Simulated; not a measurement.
Level of theory: DFT PBE, scalar-relativistic, plane waves, PAW. All cells share a 420 eV cutoff and Γ-centred k meshes spaced about 0.3 Å⁻¹ or finer (0.25 for metals, 2π included). No spin polarisation.

This relaxed SnH2 cell comes from a structure search over trial cells.

```cif
data_structure
_symmetry_space_group_name_H-M 'I4_1/amd:1'
_symmetry_Int_Tables_number 141
_cell_length_a 4.9763
_cell_length_b 4.9763
_cell_length_c 6.8916
_cell_angle_alpha 90.000
_cell_angle_beta 90.000
_cell_angle_gamma 90.000
_cell_volume 170.66
loop_
_atom_site_label
_atom_site_type_symbol
_atom_site_symmetry_multiplicity
_atom_site_Wyckoff_symbol
_atom_site_fract_x
_atom_site_fract_y
_atom_site_fract_z
_atom_site_occupancy
Sn1 Sn 4 a 0.00000 0.50000 0.25000 1
H1 H 8 e 0.00000 0.00000 0.44473 1
```

Question: Is this structure dynamically stable?

Answer: As far as tested, yes. The phonons on a 2×2×2 q mesh of the computed 6-atom cell show no imaginary mode. (Phonon run: 10×10×10 k mesh, Gaussian smearing of 0.01 eV.) After random moves of the atoms it relaxes back. The optical modes at Γ run from 134 to 4037 cm⁻¹. Sn is surrounded by 4 H at 2.83 Å, 4 Sn at 3.03 Å, 2 H at 3.06 Å and 4 H at 3.26 Å; around H lie 1 H at 0.76 Å, 2 H at 2.67 Å, 2 Sn at 2.83 Å, 4 H at 3.03 Å, 1 Sn at 3.06 Å and 2 Sn at 3.26 Å. The phonon run warned that its eigensolver hadn't fully converged.

Phonons of metals hang on the k mesh and the smearing.

Wall-clock times, where recorded: PBE cell relaxation (6 atoms), 45 s on one thread; PBE phonon run, 6.2 min on 3 threads. They ran on Arm Neoverse V1. Launch command of the longer: `dft run input.yaml --threads 3 --pin off --max-ram 7680MiB --backend cpu --events-out ev --progress --plain --runs-dir out`. This isn't a like-for-like benchmark. The hosts were shared, so the times are rough. The program was a development build.
